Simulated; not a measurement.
**BaSi3Pt single point**

Input file of the program:

```yaml
crystal:
  lattice:
    - [0.0, 4.494334, 0.0]
    - [4.494334, 0.0, 0.0]
    - [2.247167, 2.247167, -5.039384]
  atoms:
    - { symbol: Ba, position: [0.0, 0.0, 0.0] }
    - { symbol: Pt, position: [0.6479, 0.6479, 0.7042] }
    - { symbol: Si, position: [0.4004, 0.4004, 0.1992] }
    - { symbol: Si, position: [0.7537, 0.2537, 0.4926] }
    - { symbol: Si, position: [0.2537, 0.7537, 0.4926] }
  symmetry: { tolerance: 0.0003 }
kpoints:
  mp_grid: { grid: [8, 8, 8], shift: [0, 0, 0] }
  band_path:
    path:
      - [0.0, 0.0, 0.0]
      - [0.5, 0.5, 0.5]
      - [0.5, 0.5, 0.75]
      - [0.5, 0.0, 0.5]
      - [0.0, 0.0, 0.0]
      - [0.0, 0.0, 0.5]
      - [0.40057724, 0.0, 0.70028862]
      - [0.59942276, 0.0, 0.29971138]
      - [0.0, 0.0, 0.0]
      - [0.5, 0.5, 0.5]
      - [0.59942276, 0.40057724, 0.5]
    npoints: 6
magnetization:
  spin_polarized: false
scf:
  occupations: { method: gaussian, width: 0.0733 }
  lower_state_search: "off"
  max_iter: 200
hamiltonian:
  pseudopotentials: { kind: paw }
  xc: pbe
basis:
  ecutwfc: 420
  fft_grid_basis: typed
output:
  forces: true
  stress: true
  eigenvalues: true
  bader: true
  populations: true
  elf: true
  write_potential: true
  volumetric_format: npy
  dos:
    e_range: [-12, 8]
    de: 0.05
    projected: { site_lists: { Ba: [Ba], Pt: [Pt], Si: [Si] } }
checkpoint:
  read: saved_state
```

The saved state is an earlier solution for the same cell, perhaps on another mesh. 

Output (shortened):

```
SCF iter   1: F=—  Δρ=1.48e-3  dr2=2.17e-3
SCF iter   2: F=—  Δρ=8.23e-4  dr2=8.21e-4
SCF iter   3: F=—  Δρ=2.10e-4  dr2=6.56e-5
SCF iter   4: F=—  Δρ=8.00e-5  dr2=6.34e-6
SCF iter   5: F=—  Δρ=1.56e-5  dr2=3.18e-7
SCF iter   6: F=-20383.0605 eV  Δρ=3.04e-6  dr2=1.37e-8
Free energy (F): -20383.0605 eV
Harris-Foulkes:  -20383.0605 eV  (|F-HF|=4.97e-9)
Internal energy: -20383.0571 eV  (E = F + TS)
E sigma→0 (E₀):  -20383.0588 eV
Entropy (-TS):   -0.0035 eV (-0.692 meV/atom)
Fermi energy:    11.3069 eV
--- Forces (eV/Å), atoms counted from 1 ---
  atom   1  Ba     0.0000     0.0000    -0.1115
  atom   2  Pt     0.0000     0.0000     0.1632
  atom   3  Si     0.0000     0.0000    -0.5740
  atom   4  Si     0.0000     0.0000     0.2611
  atom   5  Si     0.0000     0.0000     0.2611
--- Stress (GPa, compression-positive) ---
       -2.3573       0.0000       0.0000
        0.0000      -2.3573       0.0000
        0.0000       0.0000      -1.0477
  P = ⅓ Tr σ = -1.9208 GPa (-19.208 kbar)
--- Bader charges: 5 sites ---
  site symbol  charge [e]  shift [e]
     0     Ba      1.1820     0.0000
     1     Pt     -1.4310     0.0025
     2     Si     -0.1726     0.0004
     3     Si      0.2108     0.0010
     4     Si      0.2108     0.0010
```

Origin: a known structure type with other elements, at an estimated volume, so it need not be a known compound.

Timing: the run behind this (5 atoms in its input) took 91 s on one thread (processor not recorded). The program was a development build.
